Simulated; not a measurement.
## YFe2Si2, settings compared

Run with:

```bash
dft run input.yaml --threads 1 --pin off --max-ram 2560MiB --backend cpu --events-out ev --progress --plain --runs-dir out
```

input.yaml:

```yaml
crystal:
  lattice:
    - [0.0, 3.808819, 0.0]
    - [3.808819, 0.0, 0.0]
    - [1.90441, 1.90441, -5.089045]
  atoms:
    - { symbol: Si, position: [0.375, 0.375, 0.25] }
    - { symbol: Si, position: [0.625, 0.625, 0.75] }
    - { symbol: Fe, position: [0.75, 0.25, 0.5] }
    - { symbol: Fe, position: [0.25, 0.75, 0.5] }
    - { symbol: "Y", position: [0.0, 0.0, 0.0] }
  symmetry: { tolerance: 0.0003 }
kpoints:
  mp_grid: { grid: [5, 5, 5], shift: [0, 0, 0] }
magnetization:
  spin_polarized: false
scf:
  occupations: { method: gaussian, width: 0.016 }
hamiltonian:
  pseudopotentials: { kind: paw }
  xc: pbesol
basis:
  ecutwfc: 420
output:
  forces: true
  stress: true
  eigenvalues: true
relax:
  max_steps: 40
  cell: {}
```

Origin of the cell: a known structure type with other elements, at an estimated volume, so it need not be a known compound.

Output of this run (shortened):

```
Pseudopotentials: kind: paw
Pseudopotential: Si, paw, valence charge 4, recommended cutoff 420 eV (normal), Si.paw
Pseudopotential: Fe, paw, valence charge 16, recommended cutoff 420 eV (normal), Fe.paw
Pseudopotential: Y, paw, valence charge 11, recommended cutoff 420 eV (normal), Y.paw
Functional definition: PBEsol
  exchange = pbesol_x
  correlation = pbesol_c
Crystal: 5 atoms, lattice volume = 73.827 Å³
Basis set: ecut = 420 eV, 1445 PW (Γ), exchange–correlation on 54×54×80 points (8 copies of the dense FFT grid, shifted against one another)
Bands: 31, of which v1, the nominal top of the filled ones, is band 26 counted from 1 (25 counted from 0)
Symmetry: 16 space group operations
Space group: I4/mmm (ITA 139), of the structure as read, at distance tolerance 1.3e-3 Å
k-points: 18 of 125
[… 8 lines left out …]
Initial density: superposition of atomic densities (neutral atoms: chi_scale 0, normalization atom), corrected by the library's trained network
Functional: x = pbesol(κ = 0.804, μ = 0.123457), c = pbesol(β = 0.046)
SCF iter   1: F=—  HF=-13939.326971 eV  Δρ=1.49e-2  dr2=1.29e-1
SCF iter   2: F=—  HF=-13939.314634 eV  Δρ=4.45e-3  dr2=1.29e-2  defer=20
SCF iter   3: F=—  HF=-13939.313285 eV  Δρ=7.24e-4  dr2=5.31e-4  defer=21
SCF iter   4: F=—  HF=-13939.313183 eV  Δρ=1.87e-4  dr2=4.08e-5  defer=21
SCF iter   5: F=—  HF=-13939.313156 eV  Δρ=3.60e-5  dr2=3.23e-7  defer=21
SCF iter   6: F=—  HF=-13939.313157 eV  Δρ=2.84e-5  dr2=3.82e-7
SCF iter   7: F=-13939.313157 eV  HF=-13939.313157 eV  Δρ=1.50e-5  dr2=9.27e-8
relax step   1: F+E_penalty+E_count = -13939.313157 eV  Δ(F+E_penalty+E_count) = +0.000e0 eV  max|allowed force component| = 8.261e-1 eV/Å  Δτ_max = 0.0000 Å  P = -4.144 GPa  Ω = 73.827 Å³  ( […]
relax step   2: F+E_penalty+E_count = -13939.514644 eV  Δ(F+E_penalty+E_count) = -2.015e-1 eV  max|allowed force component| = 7.380e-1 eV/Å  Δτ_max = 0.0301 Å  P = -1.995 GPa  Ω = 72.756 Å³ […]
relax step   3: F+E_penalty+E_count = -13939.565680 eV  Δ(F+E_penalty+E_count) = -5.104e-2 eV  max|allowed force component| = 1.643e-1 eV/Å  Δτ_max = 0.0552 Å  P = -0.303 GPa  Ω = 72.251 Å³ […]
relax step   4: F+E_penalty+E_count = -13939.570934 eV  Δ(F+E_penalty+E_count) = -5.254e-3 eV  max|allowed force component| = 1.997e-2 eV/Å  Δτ_max = 0.0060 Å  P = +0.030 GPa  Ω = 72.268 Å³ […]
relax step   5: F+E_penalty+E_count = -13939.570960 eV  Δ(F+E_penalty+E_count) = -2.596e-5 eV  max|allowed force component| = 3.385e-4 eV/Å  Δτ_max = 0.0015 Å  P = -0.029 GPa  Ω = 72.315 Å³ […]
relax step   6: F+E_penalty+E_count = -13939.571664 eV  Δ(F+E_penalty+E_count) = -7.035e-4 eV  max|allowed force component| = 8.734e-4 eV/Å  Δτ_max = 0.0000 Å  P = +0.005 GPa  Ω = 72.315 Å³  stress off target by 4.40e-2 GPa […]
SCF 6 converged in 7 iterations: F = -13939.571664 eV  dr2 = 1.27e-11
basis re-selected at this cell: Δ(F+E_penalty+E_count) = -7.035e-4 eV, ΔP = +0.034 GPa vs the last step (what re-selecting the basis moved, of the pressure what is left beyond the Pulay corre […]
SCF converged after 7 iterations
Free energy (F): -13939.571664 eV
Harris-Foulkes:  -13939.571664 eV  (|F-HF|=7.28e-12)
Internal energy: -13939.570466 eV  (E = F + TS)
E sigma→0 (E₀):  -13939.571065 eV
Entropy (-TS):   -0.001198 eV (-0.240 meV/atom)
Fermi energy:    13.801148 eV
--- Per-component energies (eV) ---
  E_band       = -557.615530
  E_kinetic    = 1110.606222
  E_local      = -6546.528672  (includes V_loc(G=0)·N_el)
  E_nonlocal   = 534.362179
  E_hartree    = 2800.716631
  E_xc         = -524.311099
  E_vxc        = -606.511932  (∫ρ·V_xc dr)
  E_paw        = -6438.488270  (= ΣΔE_a)
  E_vpaw       = -650.977985  (= ΣTr[D̂ρ^β])
  E_aug_tail   = 0.001673  (compensation charges beyond the density's cutoff)
  E_ewald      = -4876.499430
  E_core_change = 0.570297  (= ΣΔE_core)
  E_smearing   = -0.001198  (= −TS)
  Σ components = -13939.571664   (vs F -13939.571664, Δ=0.00e0)
--- Forces (eV/Å), atoms counted from 1 ---
  atom   1  Si     0.000000     0.000000    -0.000873
  atom   2  Si    -0.000000    -0.000000     0.000873
  atom   3  Fe     0.000000    -0.000000    -0.000000
  atom   4  Fe    -0.000000     0.000000     0.000000
  atom   5  Y      0.000000     0.000000     0.000000
  max |Σ_I F_I| component: 6.94e-18 eV/Å
--- Stress (GPa, compression-positive) ---
        0.029097      -0.000000       0.000000
       -0.000000       0.029097       0.000000
        0.000000       0.000000      -0.044036
  P = ⅓ Tr σ = 0.0047 GPa (0.047 kbar)
--- Relaxed structure (5 steps of the walk, 5 accepted, 1 SCFs on fresh bases) ---
  F+E_penalty+E_count = -13939.571664 eV   max|allowed force component| = 8.734e-4 eV/Å   (the final SCF, on the basis selected at the relaxed cell)
  cell:  # Å, volume = 72.3150 Å³
    - [-4.724e-15, 3.910781, 1.921e-7]
    - [3.910781, -4.724e-15, 1.921e-7]
    - [1.955391, 1.955391, -4.728259]
  atoms:
    - { symbol: Si, position: [0.365878, 0.365878, 0.268244] }
    - { symbol: Si, position: [0.634122, 0.634122, 0.731756] }
    - { symbol: Fe, position: [0.75, 0.250000, 0.5] }
    - { symbol: Fe, position: [0.250000, 0.75, 0.5] }
    - { symbol: Y, position: [0.0, 0.0, 1.363e-19] }
```

The same input was run again with these changes:

1. `basis.ecutwfc` 420 → "600 eV"; `scf.algorithm` default → density_mixing
2. `hamiltonian.xc` pbesol → pbe; `hamiltonian.pseudopotentials` { kind: paw } → { kind: paw, source: jth }; `basis.ecutwfc` 420 → "700 eV"
3. `scf.n_extra_bands` default → 1
4. `basis.ecutrho_ratio` default → 2; `scf.max_iter` default → 75

```
 run        end  SCF iterations  volume (Å³/atom)  max force component (eV/Å)  moment (μB)  ΔE(σ→0) (meV/atom)
base  converged              40             14.46                       0.001            –                   0
   1  converged              41             14.46                       0.001            –               -0.98
   2  converged              54             14.90                       0.000            –                   –
   3  converged              42             14.46                       0.001            –                0.00
   4  converged              41             14.47                       0.001            –               -0.40
```

Energies are compared only where functional, datasets, charge and starting cell are the same.

Caveats of the base run: no spin polarisation, so a magnetic state may lie lower; the k mesh is coarse if the cell is a metal; the relaxation held the start's symmetry, so the end may be a saddle point.

Run 2: the cutoff lies below the datasets' advice.
Run 4: the cutoff lies below the datasets' advice.

The base run took 7 s on 1 thread of AMD EPYC 9R45 96-Core Processor (Zen 5) (shared host), peak memory 0.45 GiB, from the program's own first density.
